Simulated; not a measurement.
A crystal relaxed with r2SCAN has space group Fm-3m (No. 225) and a = 6.379 Å.

```json
{"atom": "Xx", "site": "4a", "x": "0.0000", "y": "0.0000", "z": "0.0000"}
{"atom": "H", "site": "4b", "x": "0.5000", "y": "0.0000", "z": "0.0000"}
```

With r2SCAN the gap is 2.68 eV and direct, at L. The HSE06 gap is direct at L: 3.26 eV. With PBE the gap is 2.33 eV and direct, at L. Meshes: r2SCAN 8×8×8, HSE06 6×6×6, PBE 8×8×8. r2SCAN's ε∞ is 2.9 in all directions.

Question: Which element is Xx?
A. Cs
B. K
C. Li
D. Rb

Answer: A. Xx is Cs: CsH in the rocksalt structure. Cs has 6 H at 3.19 Å; H has 6 Cs at 3.19 Å.

(Simulation; spin polarisation is off.)

The runs are scalar-relativistic, without spin-orbit coupling.

Timing: 8 timed runs behind this (inputs of 2 atoms) took 1.8 s to 1.8 min of wall time each (median 9.1 s), on 2 threads (processor not recorded). The program was a development build.
